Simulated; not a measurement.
Computed with DFT PBE, scalar-relativistic, plane waves, PAW. All cells share a 420 eV cutoff and Γ-centred k meshes spaced about 0.3 Å⁻¹ or finer (0.25 for metals, 2π included). No spin polarisation in the final relaxations.

Temperature and zero-point effects are left out. All come from trial cells, and lower structures may exist.

**Question.** These unrelaxed guesses for Tl3O are each relaxed within their symmetry. Order them by the energy at which they end, lowest first.
A.

```
CELL_PARAMETERS angstrom
-2.64354 2.64354 4.28988
2.64354 -2.64354 4.28988
2.64354 2.64354 -4.28988
ATOMIC_POSITIONS crystal
Tl 0.27155 0.27155 0.00000
Tl 0.72845 0.72845 0.00000
Tl 0.00000 0.00000 0.00000
O 0.50000 0.50000 0.00000
```

B.

```
CELL_PARAMETERS angstrom
10.99729 0.00000 0.00000
0.00000 1.95222 2.93002
0.00000 -1.95222 2.93002
ATOMIC_POSITIONS crystal
Tl 0.00000 0.18267 0.18267
Tl 0.24845 0.79134 0.79134
Tl 0.75155 0.79134 0.79134
O 0.50000 0.23464 0.23464
```

C.

```
CELL_PARAMETERS angstrom
2.19438 -3.40890 0.00000
2.19438 3.40890 0.00000
0.00000 0.00000 7.72371
ATOMIC_POSITIONS crystal
Tl 0.00000 0.00000 0.76196
Tl 0.00000 0.00000 0.23804
Tl 0.50000 0.50000 0.50000
O 0.50000 0.50000 0.00000
```

D.

```
CELL_PARAMETERS angstrom
5.01434 0.00000 0.00000
-2.50717 4.34254 0.00000
0.00000 0.00000 5.42508
ATOMIC_POSITIONS crystal
Tl 0.68260 0.65598 0.17029
Tl 0.34402 0.02661 0.17029
Tl 0.97339 0.31740 0.17029
O 0.00000 0.00000 0.28608
```

**Answer.** B (ends in Amm2, 0 meV/atom), C (ends in Cmmm, 50 meV/atom), D (ends in P-62m, 73 meV/atom), A (ends in I4/mmm, 90 meV/atom).

These runs have no spin–orbit coupling, which can matter for Tl. In Amm2, Cmmm, P-62m, I4/mmm an odd number of electrons in the primitive cell allows no gap without spin; a larger cell or a magnetic state could open one. With atoms moved at random, Cmmm (by 89 meV/atom) and P-62m (by 90 meV/atom) fell into a lower structure. Without a clear test, and held by symmetry: Amm2 and I4/mmm. Some candidate types were left out of the draw beforehand, so a known form may be missing.

Timing: 8 of the runs behind this (PBE cell relaxation; inputs of 4 atoms) took 38 s to 4.6 min of wall time each (median 1.9 min), on one thread of Intel Xeon at 2.7 GHz. Launch command: `dft run input.yaml --threads 1 --pin off --max-ram 2560MiB --backend cpu --events-out ev --progress --plain --runs-dir out`. The hosts were shared, so the times are rough. The program was a development build.
